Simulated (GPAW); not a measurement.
NiO:

```
Ni O
1.0
     2.50462    0.00000    0.00000
     0.00000    2.50462    0.00000
     0.00000    0.00000    2.50462
Ni O
1 1
Direct
  0.00000 0.00000 0.00000
  0.50000 0.50000 0.50000
```

Measurements of this composition are mostly on another form, of space group No. 225.

Base run:

- Program: GPAW 26.7.0
- Functional: r2SCAN
- Potentials or basis: GPAW PAW data sets (gpaw-data 1.2.1)
- Cutoff: 800 eV
- Basis: pw
- k mesh: 11 × 11 × 11
- Occupations: fermi-dirac, width 0.05 eV
- Spin: collinear spin, ferromagnetic start
- Starting moments: [1.0, 0.0] μB
- Hubbard terms: Ni d U = 1 eV

Its results: band gap on the k mesh none (metal or under the smearing width); pressure 33.8 GPa; net moment 2.00 μB per cell; site moments Ni +1.54; O +0.36 μB.

Question: The run is repeated on the same cell with these changes: hubbard terms from Ni d U = 1 eV to Ni d U = 6 eV. What comes out?

Answer: Band gap on the k mesh none (metal or under the smearing width); pressure 30.5 GPa; net moment 2.00 μB per cell; site moments Ni +1.62; O +0.31 μB.

Caveats: the stock nickel data set gives pressures a few GPa off other programs; the pressure on the cell as given is tens of GPa; the PAW data sets were made with another functional, which shifts forces and pressure a little; a cell with one magnetic atom can't hold antiferromagnetic order, which such compounds often take.

Cost: two timed runs behind this (r2SCAN+U single point; inputs of 2 atoms) needed 3.5 min of wall time each, on one thread of Arm Neoverse V1. The hosts were shared with other jobs, which can slow a run.
